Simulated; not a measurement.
Theory: DFT PBE, scalar-relativistic, plane waves, PAW. Settings: cutoff 420 eV, Γ-centred meshes spaced at most about 0.3 Å⁻¹, and about 0.25 Å⁻¹ or finer for metals (2π included), Gaussian smearing. No spin polarisation.

These are static total energies at zero pressure.

Compare these two cells of ZrNb2N4, each relaxed at this level.

A.

```
Zr Nb N
1.0
     5.80995   -1.57093    0.00000
     5.80995    1.57093    0.00000
    -2.37049    0.00000    4.76824
Zr Nb N
1 2 4
Direct
  0.00000 0.00000 0.00000
  0.71775 0.71775 0.71837
  0.28225 0.28225 0.28163
  0.86558 0.86558 0.54717
  0.13442 0.13442 0.45283
  0.64049 0.64049 0.00100
  0.35951 0.35951 0.99900
```

B.

```
Zr Nb N
1.0
     3.66028    0.00000    0.00000
     0.00000    4.28842    0.00000
     0.00000    0.00000    6.35899
Zr Nb N
1 2 4
Direct
  0.00000 0.00000 0.63375
  0.50000 0.00000 0.17312
  0.50000 0.50000 0.84740
  0.00000 0.50000 0.70993
  0.50000 0.50000 0.15151
  0.50000 0.00000 0.84149
  0.00000 0.00000 0.30944
```

Question: Which form is favoured at zero pressure, and by what margin per atom?

Answer: A is lower, by 36 meV/atom. A has space group C2/m (No. 12), 12.4 Å³/atom and no gap on its mesh; B has space group Pmm2 (No. 25), 14.3 Å³/atom and no gap. Counting N atoms around Nb and Zr (those within 1.25 times the shortest such distance or 1.15 times the sum of covalent radii, 1.27 where that leaves under three; a plus sign parts nearer from farther groups), A has Zr 6, Nb 3+3 and B has Zr 5, Nb 5. The denser one is the lower, and pressure would at first widen the difference. In A, around Zr lie 6 N at 2.21–2.26 Å, 2 Nb at 2.94 Å and 2 Zr at 3.14 Å; around Nb lie 3 N at 2.05–2.07 Å, 3 N at 2.28–2.29 Å and 1 Zr at 2.94 Å; N on its first site is surrounded by 2 Nb at 2.05 Å, 1 Zr at 2.21 Å and 1 Nb at 2.28 Å; 1 more site not described. In B, Zr is surrounded by 1 N at 2.06 Å, 4 N at 2.20–2.26 Å, 4 Nb at 3.13 Å and 2 Nb at 3.45 Å; Nb on its first site has 5 N at 2.03–2.15 Å, 2 Nb at 2.98 Å and 2 Zr at 3.45 Å; N on its first site is surrounded by 2 Nb at 2.03 Å and 2 Zr at 2.20 Å; 4 more sites not described. Both come from invented guesses. The lowest form computed isn't among them: it has space group P2/m (No. 10), 12.3 Å³/atom and lies 76 meV/atom below the best shown.

Cells relaxed within their symmetry can be saddle points. Some types were kept out of the candidates beforehand, so the set may lack a known form.
